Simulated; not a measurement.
**Trial structures of Y2Si2F: starts and ends**

Method: DFT PBE, scalar-relativistic, plane waves, PAW. Settings: cutoff 420 eV, Γ-centred meshes spaced at most about 0.3 Å⁻¹, and about 0.25 Å⁻¹ or finer for metals (2π included), Gaussian smearing. No spin polarisation in the final relaxations.

Each guess was relaxed in cell and atoms at zero pressure, within the symmetry of its start. These are static total energies at zero pressure. Coordination counts Si or Y atoms around F (for each partner element, those within 1.25 times its shortest distance or 1.15 times the sum of covalent radii, where it is the nearest in units of that sum or under 1.3; the shortest distance is added where it exceeds 1.18 times the sum of covalent radii).

```
guess      made from  start group  V start (Å³/atom)  end group  V end (Å³/atom)  coordination at the end  gap on mesh (eV)  E over the lowest end (meV/atom)
    1    random cell       P6/mmm               19.7     P6/mmm             23.8                      F 2                 0                                 0
    2  CeMg2Si2 type       P4/mmm               19.6          ?                ?                        ?                 ?                                 ?
    3  CeSi2Ni2 type       I4/mmm               17.2     I4/mmm             20.4           F 8 from 3.1 Å                 0                               480
    4   SrIn2P2 type     P6_3/mmc               19.1   P6_3/mmc             23.6           F 6 from 3.4 Å                 0                               981
    5  EuMn2As2 type        P-3m1               19.8      P-3m1             19.3                      F 6                 0                               145
```

Guess 2 as it starts:

```cif
data_structure
_symmetry_space_group_name_H-M 'P4/mmm'
_symmetry_Int_Tables_number 123
_cell_length_a 4.1656
_cell_length_b 4.1656
_cell_length_c 5.6505
_cell_angle_alpha 90.000
_cell_angle_beta 90.000
_cell_angle_gamma 90.000
_cell_volume 98.05
loop_
_atom_site_label
_atom_site_type_symbol
_atom_site_symmetry_multiplicity
_atom_site_Wyckoff_symbol
_atom_site_fract_x
_atom_site_fract_y
_atom_site_fract_z
_atom_site_occupancy
Y1 Y 2 h 0.50000 0.50000 0.24000 1
Si1 Si 2 e 0.00000 0.50000 0.50000 1
F1 F 1 a 0.00000 0.00000 0.00000 1
```

Question: Predict the end of this guess and its energy over the lowest end.

Answer: It ends in space group P4/mmm (No. 123), with a = 3.652 Å, c = 7.849 Å, 20.9 Å³/atom and no gap. It lies 0.44 eV/atom over the lowest end, above guess 5 and below guess 3. Counting Si or Y atoms around F, this end has F 8 from 3.1 Å and the lowest (guess 1) has F 2. The lowest (guess 1) holds Si–Si nets (shortest 2.40 Å); in this end the shortest Si–Si distance is 2.58 Å, near bonding range too.

```cif
data_structure
_symmetry_space_group_name_H-M 'P4/mmm'
_symmetry_Int_Tables_number 123
_cell_length_a 3.6517
_cell_length_b 3.6517
_cell_length_c 7.8485
_cell_angle_alpha 90.000
_cell_angle_beta 90.000
_cell_angle_gamma 90.000
_cell_volume 104.66
loop_
_atom_site_label
_atom_site_type_symbol
_atom_site_symmetry_multiplicity
_atom_site_Wyckoff_symbol
_atom_site_fract_x
_atom_site_fract_y
_atom_site_fract_z
_atom_site_occupancy
Y1 Y 2 h 0.50000 0.50000 0.22788 1
Si1 Si 2 e 0.00000 0.50000 0.50000 1
F1 F 1 a 0.00000 0.00000 0.00000 1
```

Energies over the elements count from the elements' standard structures at the same level (F₂ as a molecule), with no fitted energy shifts.

Question: Is the lowest end bound against the elements?

Answer: Yes: its formation energy is −1.35 eV/atom. A negative formation energy is needed for stability but isn't enough: competing phases decide.

Cells relaxed within their symmetry can be saddle points. A lower structure may well exist outside this small set. Some structure types and database cells were kept out of the candidates from the start, so a known form may be missing.

Run times: 5 of the runs behind this (PBE cell relaxation; inputs of 5 to 10 atoms) needed 31 to 80 s of wall time each (median 39 s), on one thread of AMD EPYC 9R45 (Zen 5). Launch command: `dft run input.yaml --threads 1 --pin off --max-ram 2560MiB --backend cpu --events-out ev --progress --plain --runs-dir out`. The hosts were shared, so the times are rough. The program was a development build.
